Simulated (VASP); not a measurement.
# Pd (R-3m) in VASP: a series of runs

One crystal, Pd, is run at these levels: r2SCAN; tasks: relaxation of cell and atoms, single point.

Everything below comes from runs of VASP 6.6.1. Logs are shortened: lines on timing, memory, paths and dates and some standing lists are left out, and cuts for length are marked.

## 1. Starting point

Symmetry: R-3m, No. 166, trigonal system. The conventional cell has a = 3.395 Å, b = 3.395 Å, c = 9.443 Å, α = 90.00°, β = 90.00°, γ = 120.00°. Pd (site symmetry 3m) has 3 Pd at 2.27 Å as nearest neighbours.

The cell was built by a generator and needn't be a form met in nature.

## 2. Relaxation of cell and atoms, r2SCAN

Contents of POSCAR:

```
Pd
1.0
    1.6973996701      0.9799941565      3.1476241818
   -1.6973996701      0.9799941565      3.1476241818
    0.0000000000     -1.9599883129      3.1476241818
Pd
2
Direct
    0.2275400000      0.2275400000      0.2275400000
    0.7724600000      0.7724600000      0.7724600000
```

Contents of INCAR.step1:

```
SYSTEM = Pd
  PREC = Accurate
  ENCUT = 600
  ISMEAR = 0
  SIGMA = 0.1
  LREAL = .FALSE.
  LASPH = .TRUE.
  NELM = 100
  GGA = PE
  ALGO = Normal
  EDIFF = 1E-4
  LWAVE = .TRUE.
  LCHARG = .FALSE.
```

Contents of INCAR.step2:

```
SYSTEM = Pd
  PREC = Accurate
  ENCUT = 600
  EDIFF = 1E-6
  ISMEAR = 0
  SIGMA = 0.1
  LREAL = .FALSE.
  LASPH = .TRUE.
  NELM = 100
  ALGO = Normal
  ISIF = 3
  LWAVE = .FALSE.
  LCHARG = .FALSE.
  METAGGA = R2SCAN
  LMIXTAU = .TRUE.
  IBRION = 2
  NSW = 90
  EDIFFG = -0.04
  ISTART = 1
```

Contents of KPOINTS:

```
Automatic mesh
0
G
  6 6 6
  0 0 0
```

Potentials or basis: VASP PAW PBE potentials, release 64 (Pd).

Command:

```console
$ cat potpaw_PBE.64/Pd/POTCAR > POTCAR
$ cp INCAR.step1 INCAR
$ mpirun -np 1 vasp_std > vasp.out
$ cp INCAR.step2 INCAR
$ mpirun -np 1 vasp_std > vasp.out
```

OUTCAR:

```text
SYSTEM = Pd
   PREC = Accurate
   ENCUT = 600
   EDIFF = 1E-6
   ISMEAR = 0
   LREAL = .FALSE.
   LASPH = .TRUE.
   NELM = 100
   ISIF = 3
   METAGGA = R2SCAN
   IBRION = 2
   NSW = 90
   EDIFFG = -0.04
   ISTART = 1

 ion  position               nearest neighbor table
   1  0.228  0.228  0.228-   2 2.27   2 2.27   2 2.27   2 2.80   2 2.80   2 2.80
   2  0.772  0.772  0.772-   1 2.27   1 2.27   1 2.27   1 2.80   1 2.80   1 2.80

  LATTYP: Found a trigonal (rhomboedric) cell.
 ALAT       =     3.7079768307
 COS(alpha) =     0.5808936906

  Lattice vectors:

 A1 = (   1.6973996701,   0.9799941565,   3.1476241818)
 A2 = (  -1.6973996701,   0.9799941565,   3.1476241818)
 A3 = (   0.0000000000,  -1.9599883129,   3.1476241818)

Analysis of symmetry for initial positions (statically):
=====================================================================
 Subroutine PRICEL returns:
 Original cell was already a primitive cell.

 Routine SETGRP: Setting up the symmetry group for a
 trigonal (rhombohedral) supercell.

 Subroutine GETGRP returns: Found 12 space group operations
 (whereof 12 operations were pure point group operations)
 out of a pool of 12 trial point group operations.

The static configuration has the point symmetry D_3d.

Analysis of symmetry for dynamics (positions and initial velocities):
=====================================================================
 Subroutine PRICEL returns:
 Original cell was already a primitive cell.

 Routine SETGRP: Setting up the symmetry group for a
 trigonal (rhombohedral) supercell.

 Subroutine GETGRP returns: Found 12 space group operations
 (whereof 12 operations were pure point group operations)
 out of a pool of 12 trial point group operations.

The dynamic configuration has the point symmetry D_3d.

 Subroutine INISYM returns: Found 12 space group operations
 (whereof 12 operations are pure point group operations),
 and found     1 'primitive' translations

----------------------------------------------------------------------------------------

                                     Primitive cell

  volume of cell :      31.4153

  direct lattice vectors                    reciprocal lattice vectors
     1.697399670  0.979994156  3.147624182     0.294568220  0.170069041  0.105899979
    -1.697399670  0.979994156  3.147624182    -0.294568220  0.170069041  0.105899979
     0.000000000 -1.959988313  3.147624182     0.000000000 -0.340138083  0.105899979

  length of vectors
     3.707976831  3.707976831  3.707976831     0.356242503  0.356242503  0.356242503

  position of ions in fractional coordinates (direct lattice)
     0.227540000  0.227540000  0.227540000
     0.772460000  0.772460000  0.772460000

  ion indices of the primitive-cell ions
   primitive index   ion index
                 1           1
                 2           2

----------------------------------------------------------------------------------------

 KPOINTS: Automatic mesh

Automatic generation of k-mesh.
 Grid dimensions read from file:
 generate k-points for:    6    6    6

 Generating k-lattice:

  Cartesian coordinates                     Fractional coordinates (reciprocal lattice)
     0.049094703  0.028344840  0.017649996     0.166666667 -0.000000000 -0.000000000
    -0.049094703  0.028344840  0.017649996    -0.000000000  0.166666667 -0.000000000
     0.000000000 -0.056689680  0.017649996     0.000000000  0.000000000  0.166666667

  Length of vectors
     0.059373750  0.059373750  0.059373750

  Shift w.r.t. Gamma in fractional coordinates (k-lattice)
     0.000000000  0.000000000  0.000000000

 Subroutine IBZKPT returns following result:
 ===========================================

 Found     32 irreducible k-points:

 Following reciprocal coordinates:
            Coordinates               Weight
  0.000000  0.000000  0.000000      1.000000
  0.166667  0.000000 -0.000000      6.000000
  0.333333  0.000000  0.000000      6.000000
  0.500000 -0.000000  0.000000      3.000000
  0.166667  0.166667 -0.000000      6.000000
[... 38 lines left out ...]
   AEXX    =    0.0000 exact exchange contribution
   IVDW    =     0    specifies the selected vdW correction
   LEPSILON=     F    determine dielectric tensor
   LRPA    =     F    only Hartree local field effects (RPA)
 conjugate gradient relaxation of ions
 non-spin polarized calculation
 Gauss-broadening in eV      SIGMA  =   0.10
  energy-cutoff  :      600.00
  volume of cell :       31.42
 maximum number of plane-waves:      1062
 NGX is ok and might be reduce to    30
   NGX = 15   NGY = 15   NGZ = 15

--------------------------------------- Ionic step        1  -------------------------------------------

 number of electron      20.0000003 magnetization

 Free energy of the ion-electron system (eV)
  ---------------------------------------------------
  ext. energy  EPLUGINS =         0.00000000
  ---------------------------------------------------
  free energy    TOTEN  =       -43.61520750 eV

  energy without entropy =      -43.60437124  energy(sigma->0) =      -43.60978937

------------------------ aborting loop because EDIFF is reached ----------------------------------------

  FORCE on cell =-STRESS in cart. coord.  units (eV):
  Direction    XX          YY          ZZ          XY          YZ          ZX
  --------------------------------------------------------------------------------------
  -------------------------------------------------------------------------------------
  Total        8.3686427      8.3686427      4.8741395      0.0000000      0.0000000      0.0000000
  in kB      426.7994813    426.7994813    248.5803628      0.0000000      0.0000000      0.0000000
  external PRESSURE =     367.3931085 kB  Pullay stress =       0.0000000 kB
[... 911 lines left out ...]
  band No.  band energies     occupation
      1       6.4648      2.00000
      2       6.9435      2.00000
      3       7.2578      2.00000
      4       8.9374      2.00000
      5      10.7352      2.00000
      6      11.9216      2.00000
      7      12.8485      2.00000
      8      13.6528      2.00000
      9      14.4727      2.00000
     10      15.6040      0.32925
     11      20.7335      0.00000
     12      21.7658      0.00000
     13      28.2274      0.00000
     14      31.4404      0.00000

 [... further k-points ...]

[... ionic steps 4 to 36 ...]

--------------------------------------- Ionic step       37  -------------------------------------------

 number of electron      19.9999996 magnetization

------------------------ aborting loop because EDIFF is reached ----------------------------------------

  FORCE on cell =-STRESS in cart. coord.  units (eV):
  Direction    XX          YY          ZZ          XY          YZ          ZX
  --------------------------------------------------------------------------------------
  -------------------------------------------------------------------------------------
  Total        0.1094278      0.1094278      0.1757802      0.0000000      0.0000000     -0.0000000
  in kB        5.9059244      5.9059244      9.4870244      0.0000000      0.0000000     -0.0000000
  external PRESSURE =       7.0996244 kB  Pullay stress =       0.0000000 kB
[... 57 lines left out ...]
  energy  without entropy=      -45.8720849690  energy(sigma->0) =      -45.88285475

--------------------------------------- Ionic step       39  -------------------------------------------

 number of electron      19.9999993 magnetization

 Free energy of the ion-electron system (eV)
  ---------------------------------------------------
  ext. energy  EPLUGINS =         0.00000000
  ---------------------------------------------------
  free energy    TOTEN  =       -45.89405644 eV

  energy without entropy =      -45.87249932  energy(sigma->0) =      -45.88327788

 E-fermi :   9.3464     XC(G=0): -14.0826

 val. band max:        9.3388610579   @ k =   0.5000   0.5000   0.0000
 cond. band min:       9.3501581317   @ k =  -0.3333  -0.3333   0.1667
 fundamental gap:      0.0112970738
 Fermi energy:         9.3463686568

 k-point     1 :       0.0000    0.0000    0.0000
  band No.  band energies     occupation
      1       2.3087      2.00000
      2       4.0509      2.00000
      3       6.4382      2.00000
      4       6.4382      2.00000
      5       6.5095      2.00000
      6       6.5147      2.00000
      7       6.5147      2.00000
      8       8.0907      2.00000
      9       8.0907      2.00000
     10       9.3373      1.10186
     11       9.3373      1.10186
     12      10.7259      0.00000
[... 422 lines left out ...]
  FREE ENERGIE OF THE ION-ELECTRON SYSTEM (eV)
  ---------------------------------------------------
  free  energy   TOTEN  =       -45.8940564443 eV

  energy  without entropy=      -45.8724993170  energy(sigma->0) =      -45.88327788

 reached required accuracy - stopping structural energy minimisation
```

Run time: 30 min. Hardware: 1 thread of Intel Xeon Platinum 8488C (Sapphire Rapids), shared host; peak memory 0.2 GiB.

What came out:

* Free energy: -45.8941 eV
* Relaxed volume: 14.90 Å³/atom
* Relaxed cell: a = 4.788 Å, b = 4.788 Å, c = 4.788 Å, α = 33.51°, β = 33.51°, γ = 33.51°
* Space group after relaxing (to 0.05 Å): Fm-3m (No. 225)
* Energy gained by relaxing: 1139.4 meV/atom
* Ionic steps: 39
* Pressure after relaxing: -0.1 GPa
* Largest force after relaxing: 0.009 eV/Å
* Band gap on the k mesh: none (metal or under the smearing width)

Forces on the atoms (eV/Å):
```
Pd   0.000  0.000  0.009
Pd   0.000  0.000 -0.009
```

Step by step:
| step | energy change (eV) | largest force (eV/Å) | pressure (GPa) | volume (Å³) |
| --- | --- | --- | --- | --- |
| 1 | 0.0000 | 6.1211 | 36.74 | 31.42 |
| 2 | 0.0708 | 0.0074 | -17.89 | 50.71 |
| 3 | -1.1457 | 0.7297 | -9.58 | 38.32 |
| 4 | -1.1640 | 0.9280 | -7.77 | 37.66 |
| 5 | -1.1691 | 1.1711 | -5.56 | 36.98 |
| 6 | -1.3179 | 0.6849 | 0.60 | 34.54 |
| 7 | -1.3286 | 0.4325 | 3.75 | 33.73 |
| 8 | -1.3435 | 0.2631 | -0.41 | 34.66 |
| 9 | -1.3474 | 0.0601 | 0.71 | 34.36 |
| 10 | -1.3483 | 0.0242 | -0.41 | 34.63 |
| 11 | -1.3484 | 0.0100 | -0.23 | 34.58 |
| 12 | -1.3490 | 0.0266 | -0.15 | 34.55 |
| 13 | -1.3516 | 0.0735 | 0.06 | 34.47 |
| 14 | -1.3633 | 0.1838 | 0.55 | 34.28 |
| 15 | -1.4182 | 0.4476 | 1.29 | 33.86 |
| 16 | -1.5720 | 1.1459 | 2.12 | 32.80 |
| 17 | -1.7841 | 2.9440 | 10.80 | 29.98 |
| 18 | 4.5061 | 9.0977 | 225.85 | 22.32 |
| 19 | -1.6662 | 3.6059 | 14.36 | 29.82 |
| 20 | -1.6582 | 3.7007 | 15.33 | 29.69 |
| 21 | -1.6478 | 3.7997 | 16.37 | 29.55 |
| 22 | -1.6652 | 3.7174 | 15.67 | 29.60 |
| 23 | -1.7144 | 3.4815 | 13.62 | 29.76 |
| 24 | -1.8007 | 3.0471 | 9.78 | 30.07 |
| 25 | -1.9308 | 2.3333 | 3.07 | 30.70 |
| 26 | -2.0539 | 1.2633 | -7.04 | 31.99 |
| 27 | -2.0612 | 1.0392 | -9.10 | 32.34 |
| 28 | -2.0952 | 0.9733 | -8.41 | 32.05 |
| 29 | -2.1820 | 0.7130 | -5.85 | 31.19 |
| 30 | -2.2539 | 0.1470 | 2.63 | 29.50 |
| 31 | -2.2546 | 0.0233 | 1.38 | 29.69 |
| 32 | -2.2547 | 0.0557 | 1.69 | 29.64 |
| 33 | -2.2616 | 0.1005 | 1.07 | 29.70 |
| 34 | -2.2725 | 0.2243 | -0.43 | 29.89 |
| 35 | -2.2735 | 0.2649 | -0.90 | 29.96 |
| 36 | -2.2770 | 0.1626 | -0.12 | 29.82 |
| 37 | -2.2784 | 0.0589 | 0.71 | 29.69 |
| 38 | -2.2784 | 0.0460 | 0.80 | 29.67 |
| 39 | -2.2788 | 0.0087 | -0.08 | 29.81 |

Final structure:
```yaml
crystal:
  lattice:
    - [1.38049, 0.79702, 4.51490]
    - [-1.38049, 0.79702, 4.51490]
    - [0.00000, -1.59405, 4.51490]
  atoms:
    - { symbol: Pd, position: [0.24997, 0.24997, 0.24997] }
    - { symbol: Pd, position: [0.75003, 0.75003, 0.75003] }
```

Levels at points of the mesh, in eV from the Fermi level:
| k point | band 6 | band 7 | band 8 | band 9 | band 10 | band 11 | band 12 | band 13 | band 14 |
| --- | --- | --- | --- | --- | --- | --- | --- | --- | --- |
| (0.00, 0.00, 0.00) | -2.83 | -2.83 | -1.26 | -1.26 | -0.01 | -0.01 | 1.38 | 7.65 | 17.53 |
| (0.50, 0.00, 0.00) | -2.30 | -1.61 | -1.60 | 0.08 | 0.08 | 4.00 | 4.00 | 9.75 | 9.76 |
| (0.50, 0.50, 0.00) | -0.07 | -0.01 | -0.01 | 0.33 | 0.33 | 1.39 | 3.72 | 7.69 | 11.26 |
| (0.50, 0.50, 0.50) | -2.56 | -2.56 | -2.56 | -1.08 | -1.08 | -1.07 | -1.07 | 15.19 | 15.20 |

Caveat: the k mesh is coarse (spacing up to 0.37 Å⁻¹), so the values aren't converged; the PAW data sets were made with another functional, which shifts forces and pressure a little.

## 3. Single point, r2SCAN

POSCAR is that of step 2.

Contents of INCAR.step1:

```
PREC     = Accurate       # precision mode
ENCUT    = 520            # plane-wave cutoff, eV
ISMEAR   = 0              # smearing method
SIGMA    = 0.1            # smearing width, eV
LREAL    = F              # projectors in reciprocal space
LASPH    = T              # aspherical terms in the spheres
NELM     = 100            # most SCF steps
NBANDS   = 17             # bands
GGA      = PE             # functional
ALGO     = Normal         # electronic algorithm
EDIFF    = 1E-4           # SCF threshold, eV
LWAVE    = T              # write WAVECAR
LCHARG   = F              # write CHGCAR
```

Contents of INCAR.step2:

```
PREC     = Accurate       # precision mode
ENCUT    = 520            # plane-wave cutoff, eV
EDIFF    = 1E-7           # SCF threshold, eV
ISMEAR   = 0              # smearing method
SIGMA    = 0.1            # smearing width, eV
LREAL    = F              # projectors in reciprocal space
LASPH    = T              # aspherical terms in the spheres
NELM     = 100            # most SCF steps
ALGO     = Normal         # electronic algorithm
ISIF     = 2              # what is computed and relaxed
LWAVE    = F              # write WAVECAR
LCHARG   = F              # write CHGCAR
METAGGA  = R2SCAN         # meta-GGA
LMIXTAU  = T            
NBANDS   = 17             # bands
ISTART   = 1
```

Contents of KPOINTS:

```
Automatic mesh
0
Gamma
  6 6 6
```

Potentials or basis: VASP PAW PBE potentials, release 64 (Pd).

Command:

```console
$ cat potpaw_PBE.64/Pd/POTCAR > POTCAR
$ cp INCAR.step1 INCAR
$ mpirun -np 1 vasp_std > vasp.out
$ cp INCAR.step2 INCAR
$ mpirun -np 1 vasp_std > vasp.out
```

Wall time 50 s (1 thread of Intel Xeon Platinum 8488C (Sapphire Rapids), shared host); peak memory 0.17 GiB.

Results (log left out):

```yaml
Free_energy: -43.6156 eV
Pressure: 36.8 GPa
Largest_force: 6.122 eV/Å
Band_gap_on_the_k_mesh: none (metal or under the smearing width)
```

Forces in eV/Å, atoms in the order of the input:
```
Pd   0.000  0.000  6.122
Pd   0.000  0.000 -6.122
```

Stress tensor (GPa, compression positive):
```
42.69  0.00  0.00
 0.00 42.69  0.00
 0.00  0.00 24.87
```

Levels at points of the mesh, in eV from the Fermi level:
```tsv
k point	band 7	band 8	band 9	band 10	band 11	band 12	band 13	band 14
(0.00, 0.00, 0.00)	-1.22	-0.23	-0.23	1.11	1.11	10.93	12.56	14.12
(0.50, 0.00, 0.00)	-2.82	-2.46	-0.84	-0.77	0.79	1.43	10.57	13.31
(0.50, 0.50, 0.00)	-2.15	-2.12	-0.47	0.17	1.00	5.07	6.04	7.09
(0.50, 0.50, 0.50)	-1.29	-1.29	-1.18	-1.06	-1.06	0.77	15.31	15.38
```

Caveat: the k mesh is coarse (spacing up to 0.37 Å⁻¹), so the values aren't converged; the pressure on the cell as given is tens of GPa; the PAW data sets were made with another functional, which shifts forces and pressure a little.

## 4. Single point, r2SCAN

Contents of POSCAR:

```
Pd
1.0
    1.4785467332      0.8536393545      1.9092904814
   -1.4785467332      0.8536393545      1.9092904814
    0.0000000000     -1.7072787089      1.9092904814
Pd
1
Direct
    0.0000000000      0.0000000000      0.0000000000
```

Contents of INCAR.step1:

```
PREC = Accurate
ENCUT = 520
ISMEAR = 0
SIGMA = 0.1
LREAL = False
LASPH = True
NELM = 100
NBANDS = 11
GGA = PE
ALGO = Normal
EDIFF = 1E-4
LWAVE = True
LCHARG = False
```

Contents of INCAR.step2:

```
PREC = Accurate
ENCUT = 520
EDIFF = 1E-7
ISMEAR = 0
SIGMA = 0.1
LREAL = False
LASPH = True
NELM = 100
ALGO = Normal
ISIF = 2
LWAVE = False
LCHARG = True
METAGGA = R2SCAN
LMIXTAU = True
LELF = True
LVHAR = True
NBANDS = 11
ISTART = 1
```

Contents of KPOINTS:

```
regular mesh
0
Gamma
  9 9 9
```

Command:

```console
$ cat potpaw_PBE.64/Pd/POTCAR > POTCAR
$ cp INCAR.step1 INCAR
$ mpirun -np 1 vasp_std > vasp.out
$ cp INCAR.step2 INCAR
$ mpirun -np 1 vasp_std > vasp.out
```

Run time: 21 s. Hardware: 1 thread of Intel Xeon 6975P-C (Granite Rapids), shared host; peak memory 0.13 GiB.

Results (log left out):

| Quantity | Value |
| --- | --- |
| Free energy | -22.7117 eV |
| Pressure | 17.0 GPa |
| Band gap on the k mesh | none (metal or under the smearing width) |

Stress tensor (GPa, compression positive):
```
 7.12  0.00  0.00
 0.00  7.12  0.00
 0.00  0.00 36.85
```

Levels at points of the mesh, in eV from the Fermi level:
```
           k point  band 1  band 2  band 3  band 4  band 5  band 6  band 7  band 8  band 9  band 10
(0.00, 0.00, 0.00)   -7.25   -4.25   -4.25   -1.32   -0.82   -0.82   17.70   21.15   21.15    22.54
```

Caveat: so large a pressure means that the cell lies far from this level's equilibrium, or that cutoff or potentials fall short; the potentials were made for another functional, which shifts forces and pressure.

## 5. Single point, r2SCAN

Contents of POSCAR:

```
Pd
1.0
    1.3812733178      0.7974785219      2.2518411142
   -1.3812733178      0.7974785219      2.2518411142
    0.0000000000     -1.5949570437      2.2518411142
Pd
1
Direct
    0.0000000000      0.0000000000      0.0000000000
```

INCAR.step1 is that of step 4.

Contents of INCAR.step2:

```
PREC = Accurate
ENCUT = 520
EDIFF = 1E-6
ISMEAR = 0
SIGMA = 0.1
LREAL = False
LASPH = True
NELM = 100
ALGO = Normal
ISIF = 2
LWAVE = False
LCHARG = False
METAGGA = R2SCAN
LMIXTAU = True
NBANDS = 11
ISTART = 1
```

Contents of KPOINTS:

```
Automatic mesh
0
Gamma
  9 9 9
```

Command:

```console
$ cat potpaw_PBE.64/Pd/POTCAR > POTCAR
$ cp INCAR.step1 INCAR
$ mpirun -np 1 vasp_std > vasp.out
$ cp INCAR.step2 INCAR
$ mpirun -np 1 vasp_std > vasp.out
```

Run time: 20 s. Hardware: 1 thread of Intel Xeon 6975P-C (Granite Rapids), shared host; peak memory 0.15 GiB.

The run converged. Its results:

```
Free energy            : -22.9531 eV
Pressure               : 0.6 GPa
Band gap on the k mesh : none (metal or under the smearing width)
```

Stress tensor (GPa, compression positive):
```
0.57 0.00 0.00
0.00 0.57 0.00
0.00 0.00 0.77
```

Levels at points of the mesh, in eV from the Fermi level:
```csv
k point,band 2,band 3,band 4,band 5,band 6,band 7,band 8,band 9
"(0.00, 0.00, 0.00)",-2.84,-2.84,-2.83,-1.26,-1.26,18.08,22.43,23.01
```

Caveat: the PAW data sets were made with another functional, which shifts forces and pressure a little.

## 6. The runs side by side

```tsv
task	cell	k mesh	cutoff (eV)	mesh quality	gap on the mesh (eV)	pressure (GPa)	largest force (eV/Å)
relaxation of cell and atoms	relaxed	6 × 6 × 6	600	coarse	none	-0.1	0.01
single point	R-3m, 15.71 Å³/atom	6 × 6 × 6	520	coarse	none	36.8	6.12
single point	R-3m, 14.46 Å³/atom	9 × 9 × 9	520	not flagged	none	17.0	-
single point	R-3m, 14.88 Å³/atom	9 × 9 × 9	520	not flagged	none	0.6	-
```

Alike in all rows: level r2SCAN; potentials or basis VASP PAW PBE potentials, release 64 (Pd); no spin polarisation; smearing gaussian 0.1 eV.

Caveats: some runs use coarse meshes; the PAW data sets were made with another functional, which shifts forces and pressure a little (some runs); the pressure on the cell as given is tens of GPa (some runs); so large a pressure means that the cell lies far from this level's equilibrium, or that cutoff or potentials fall short (some runs); the potentials were made for another functional, which shifts forces and pressure (some runs).

Total energies depend on the potentials used, so only differences within one code and one set of settings carry meaning.
